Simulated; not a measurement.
## PC: from a guess to a relaxed structure

All numbers below come from DFT PBE, scalar-relativistic, plane waves, PAW. Cutoff 420 eV, Gaussian smearing, Γ-centred meshes. Cell and atoms relax first on a coarse mesh, the cell is then made exact in the group found at 0.06 to 0.08 Å, and last on a converged mesh; the steps can't lower the symmetry of their start. No spin polarisation.

The cell of PC is invented: species swapped into a database cell of LiC (Immm, No. 71), with P on the Li sites. Its size is a rough estimate.

```cif
data_structure
_symmetry_space_group_name_H-M 'Immm'
_symmetry_Int_Tables_number 71
_cell_length_a 3.9842
_cell_length_b 5.3270
_cell_length_c 5.9135
_cell_angle_alpha 90.000
_cell_angle_beta 90.000
_cell_angle_gamma 90.000
_cell_volume 125.51
loop_
_atom_site_label
_atom_site_type_symbol
_atom_site_symmetry_multiplicity
_atom_site_Wyckoff_symbol
_atom_site_fract_x
_atom_site_fract_y
_atom_site_fract_z
_atom_site_occupancy
P1 P 4 j 0.50000 0.00000 0.73931 1
C1 C 4 g 0.50000 0.36974 0.50000 1
```

Energies over the elements count from the elements' standard structures at the same level, with no fitted energy shifts. The references include black phosphorus.

Problem. Where does the relaxation end?

Solution. The symmetry stays Immm (No. 71). The volume per atom shrinks by 6.3 %, from 15.7 to 14.7 Å³. The shortest distance goes from 1.39 Å (C–C) to 1.36 Å (C–C). The end is written in a standard setting, so origin, axes and order of atoms can differ from the start's. Conventional cell: a = 2.888 Å, b = 3.765 Å, c = 10.811 Å. P has 2 C at 1.81 Å; C has 1 C at 1.36 Å and 2 P at 1.81 Å.

```yaml
crystal:
  lattice:
    - [-1.44386, 1.88256, 5.40535]
    - [1.44386, -1.88256, 5.40535]
    - [1.44386, 1.88256, -5.40535]
  atoms:
    - { symbol: P, position: [0.62586, 0.12586, 0.50000] }
    - { symbol: P, position: [0.37414, 0.87414, 0.50000] }
    - { symbol: C, position: [0.18109, 0.00000, 0.18109] }
    - { symbol: C, position: [0.81891, 0.00000, 0.81891] }
```

Problem. How does it come out in energy, and is it a metal?

Solution.

* Formation energy: +0.56 eV/atom
* Gap on the 16×16×16 mesh of the 4-atom cell: 0 eV (a metal)

The separate elements lie lower, so it is unstable against them.

The last run used Gaussian smearing of 0.10 eV. Weakly bound directions are ill-defined at this level, which has no dispersion term. The reference forms of C and P are held partly by dispersion forces, which this level lacks. A later test with randomly moved atoms ended 4 meV/atom lower, in Cmmm at a loose tolerance, which is no clear verdict on its stability. Another cell of the same search, in Pnnm, lies 134 meV/atom lower, so this cell isn't the stable form at this level.

Wall times, where recorded: PBE single point (2 runs, 4 atoms), 7.2 to 7.5 s each; PBE cell relaxation (4 runs, 4 to 8 atoms), 31 s to 4.3 min each. They ran on one thread of Intel Xeon Platinum 8488C (Sapphire Rapids). Launch command: `dft run input.yaml --threads 1 --pin off --max-ram 2560MiB --backend cpu --events-out ev --progress --plain --runs-dir out`. Each time covers all that its run computed. The hosts were shared with other jobs. The program was a development build.
